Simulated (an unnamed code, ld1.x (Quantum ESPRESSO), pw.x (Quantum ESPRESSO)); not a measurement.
## Equation-of-state test of one ultrasoft potential (Sc)

| Quantity | Value |
| --- | --- |
| Element | scandium |
| Generator | ld1.x (Quantum ESPRESSO) 7.5 |
| Type | ultrasoft |
| Functional | PBE |
| Relativity | scalar-relativistic |
| Frozen core | [Ne] |
| Valence charge | 11 |
| Reference configuration | 3s2 3p6 3d2 4s1 4p0 |
| Partial waves | 3s (bound): rcut 1.45, rcutus 1.75 bohr; 4s (bound): rcut 1.45, rcutus 1.75 bohr; 3p (bound): rcut 1.60, rcutus 1.80 bohr; 4p (bound, empty): rcut 1.60, rcutus 1.80 bohr; 3d (bound): rcut 1.65, rcutus 1.95 bohr; 3d channel at 0.3 Ry: rcut 1.65, rcutus 1.95 bohr |
| Local potential | all-electron potential smoothed inside 1.30 bohr (lloc = -2) |
| Core correction | Bessel-smoothed model core, default radius (core density twice the valence density) |
| Augmentation charge | PSQ, inside the norm-conserving radii |

Crystal test: bcc Sc in pw.x 7.5, no spin, 13³ k-points, Fermi–Dirac smearing 0.01 Ry, cutoffs 55/440 Ry. The reference is all-electron LAPW (unnamed code) with the same functional, mesh and smearing; V0 and B0 come from Birch–Murnaghan fits to the pressures at five volumes. Errors are pseudo minus all-electron; Δ is the rms difference of the E(V) curves that follow from these fits, minima aligned, over ±6 % about the mean V0. Mesh and smearing are coarse, so the numbers serve the comparison and aren't converged zero-temperature values; the lattice is a test structure that the element need not adopt.

```csv
V (Å³/atom),P all-electron (GPa),P pseudo (GPa)
23.762,2.92,3.87
24.388,1.38,2.29
25.013,0.01,0.81
25.638,-1.23,-0.48
26.264,-2.35,-1.69
```

All-electron: a0 = 3.685 Å (V0 = 25.02 Å³/atom), B0 = 52.2 GPa.

Pseudopotential: mean pressure error (GPa): +0.82; a0 (Å): 3.704; a0 error (%): +0.51; B0 error (%): +1.5; Δ (meV/atom): 4.4. This is a poor potential for the solid.

Q: At the middle volume, how do free energy and pressure move when the wave cutoff is lowered (ecutrho held at 440 Ry)?

A:

```
cutoff (Ry)  shift of F (meV/atom)  shift of P (GPa)
         25                 +259.4             -6.62
         33                  +59.7             -1.28
         44                   +5.3             -0.21
```

The run at the middle volume (84 k-points, 13 iterations) took about 25 s on one core of a shared host (Neoverse-V2, 96 threads, 742 GiB, load 54).
